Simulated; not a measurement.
input.yaml

```yaml
crystal:
  lattice:
    - [3.4878199311, 0.0, 0.0]
    - [-1.7439099655, 3.0205406641, 0.0]
    - [0.0, 0.0, 5.561745929]
  atoms:
    - { symbol: Tb, position: [0.3333333333, 0.6666666667, 0.25], spin: 6.379 }
    - { symbol: Tb, position: [0.6666666667, 0.3333333333, 0.75], spin: -6.256 }
hamiltonian:
  xc: r2scan
  pseudopotentials:
    kind: paw
    paw:
      Tb: "pseudopotentials/Tb.paw"
basis:
  ecutwfc: 500
  fft_grid_basis: typed
kpoints:
  mp_grid: { grid: [13, 13, 7], shift: [0, 0, 0] }
magnetization:
  spin_polarized: true
scf:
  occupations: { method: fermi_dirac, width: 0.05 }
output:
  stress: true
```

Terminal output

```
Warning: where an SCF of this run starts from atoms to list the orders of its open shells, Tb (site 0, from 0) starts with 5.55 μB on its 4f shell and 0.55 μB on its 5d shell, in the place of the 6.38 μB that the deck gives it: its open shells can hold no more by Hund's first rule. To start from spheres of the given moment, type scf.initial_density.shell_occupations: []
Warning: where an SCF of this run starts from atoms to list the orders of its open shells, Tb (site 1, from 0) starts with -5.55 μB on its 4f shell and -0.55 μB on its 5d shell, in the place of the -6.26 μB that the deck gives it: its open shells can hold no more by Hund's first rule. To start from spheres of the given moment, type scf.initial_density.shell_occupations: []
Engine: dft, x86_64-unknown-linux-gnu
Pseudopotentials: kind: paw
Pseudopotential: Tb, paw, valence charge 19, recommended cutoff 500 eV (meta_gga) 
Functional definition: r2SCAN
  parameter k0 = 0.174
  parameter k1 = 0.065
  parameter a1 = 4.9479
  exchange = r2scan_x(k0 = k0, k1 = k1, a1 = a1)
  correlation = r2scan_c
Crystal: 2 atoms, lattice volume = 58.594 Å³
Basis set: ecut = 500 eV, 1461 PW (Γ), exchange–correlation on 108×108×180 points (64 copies of the dense FFT grid, shifted against one another)
Bands: 31, of which v1, the nominal top of the filled ones, is band 19 counted from 1 (18 counted from 0)
Symmetry: 12 space group operations
Space group: P-6m2 (ITA 187), of the structure as read, at distance tolerance 3.9e-5 Å
Magnetic group: BNS 187.209 (UNI 1439), of the structure as read, at distance tolerance 3.9e-5 Å
k-points: 84 of 1183 (time reversal used)
Non-local potential: Tb, projectors of the file, l = 0: 3, l = 1: 2, l = 2: 2, l = 3: 3
PAW form: soft (Blöchl's): semilocal exchange-correlation on the pseudo side does not see the compensation charge
PAW frozen core: Tb, regenerated for the run's functional (the file was generated under x = pbe(κ = 0.804, μ = 0.2195149727645171), c = pbe(β = 0.06672455060314922))
PAW one-centre angular grid: Tb, 2702 points (default); XC on 160 Gauss nodes
Initial density: superposition of atomic densities (chi_scale 0.1, normalization cell)
Starting moments: Σ|m| = 12.635 μB on 2 of 2 sites
Initial wavefunctions: pseudopotential atomic-orbital guess
Functional: x = r2scan, c = r2scan; τ floored in thin density (d = 2e-4 eV/Å³)
SCF iter   1: F=—  HF=-19911.258190 eV  |F-HF|=—  |Δ(HF+E_count)|=         —  Δρ=4.05e-2 (↑4.05e-2 ↓4.05e-2)  dr2=1.27e0  dr2_τ=6.43e-3  dr2_m=4.94e-1  M=0.000 μB ∫|m|=12.165 μB  β_m=0.30  ethr=3.10e-3  ⟨swp⟩=5.6  Hψ=20364  notcnv=0
Mixer restart at iter 1: flushing history
spin=Collinear: Kerker preconditioning applied to the charge; magnetization (m = ρ↑ − ρ↓) channel mixes plain (no charge-response kernel on spin).
SCF iter   2: F=—  HF=-19912.079395 eV  |F-HF|=—  |Δ(HF+E_count)|=   8.21e-1  Δρ=3.17e-2 (↑3.17e-2 ↓3.17e-2)  dr2=6.60e-1  dr2_τ=7.68e-3  dr2_m=3.46e-1  M=0.000 μB ∫|m|=12.233 μB  β_m=0.30  ethr=3.10e-3  ⟨swp⟩=3.3  Hψ=10566  notcnv=0  defer=170  κ⁻¹=1.0e0(r=1)
SCF iter   3: F=—  HF=-19913.227950 eV  |F-HF|=—  |Δ(HF+E_count)|=    1.15e0  Δρ=1.25e-2 (↑1.25e-2 ↓1.25e-2)  dr2=1.21e-1  dr2_τ=1.52e-3  dr2_m=5.70e-2  M=-0.000 μB ∫|m|=12.379 μB  β_m=0.30  ethr=1.74e-3  ⟨swp⟩=3.0  Hψ=11034  notcnv=0  defer=168  κ⁻¹=6.0e-2(r=2)
```

The run was cut off at its time limit.

With an open f shell the SCF can settle in more than one state.

The run behind this (2 atoms in its input, 3 SCF iterations) was stopped at its time limit after 6.5 min of wall time on 4 threads (processor not recorded). The program was a development build.
